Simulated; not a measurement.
**Zn started on a Li site next to Li started in the widest void in rocksalt LiCl, 65 atoms, charge 0**

All numbers come from an electronic-structure code (PAW, plane waves, no spin–orbit coupling) at the single k point (¼, ¼, ¼) without its symmetry partners. The atoms were relaxed with PBEsol in a fixed cell; other functionals are single points on those atoms unless said otherwise. The valence top and gap of the host come from its small cell on a dense mesh, with the band extrema sought between the mesh points, lined up by the mean potential, PBEsol gap 6.34 eV, r²SCAN gap 7.46 eV.

Cell: a = 10.133 Å, b = 10.133 Å, c = 10.133 Å, α = 90.00°, β = 90.00°, γ = 90.00°.

Nearest atoms after relaxation, from the placed atom (for vacancies from the middle of the vacant sites): Li at 2.33 Å, Cl at 2.63 Å, Cl at 2.63 Å, Cl at 2.63 Å, Cl at 3.10 Å, Cl at 3.10 Å, Cl at 3.10 Å, Li at 3.20 Å.

Chemical potentials μ are those of reference phases of the elements at zero temperature by the same functional (the usual solids, diamond for C, grey Sn, and the molecules H2, N2, O2, F2, Cl2, Br2 and S8).

```tsv
functional	E(defect) − E(host) − Σ nμ + q·E_VBM (eV)	monopole (eV)	alignment (eV)	formation energy at E_F = VBM (eV)	moment (μB)	wall time, shared host
PBEsol	4.11	0.00	0.00	4.11	0 (no spin)	83 s on 8 threads of Neoverse-N1 (relaxation)
```

Problem. Estimate the formation energy and moment that r²SCAN gives on these atoms.

Solution. 4.65 eV at E_F = VBM, moment 0 (no spin).

r²SCAN one-electron levels near the gap (the ten most localised at most), from the host's valence top:

```tsv
level (eV)	spin	filling	atoms sharing it	element of the atom with most weight
-0.24	both	2.00	22.6	spread
-0.18	both	2.00	25.1	spread
-0.18	both	2.00	25.5	spread
-0.05	both	2.00	28.1	spread
-0.05	both	2.00	28.2	spread
-0.03	both	2.00	29.2	spread
0.06	both	2.00	27.7	spread
0.06	both	2.00	27.9	spread
4.07	both	2.00	3.4	Zn
7.33	both	0.00	10.7	Zn
```

All elements are taken at their own reference at once; growth conditions shift these energies, within the limits that competing phases set.

One k point and a cell of this size can leave errors of several tenths of an eV in such numbers.
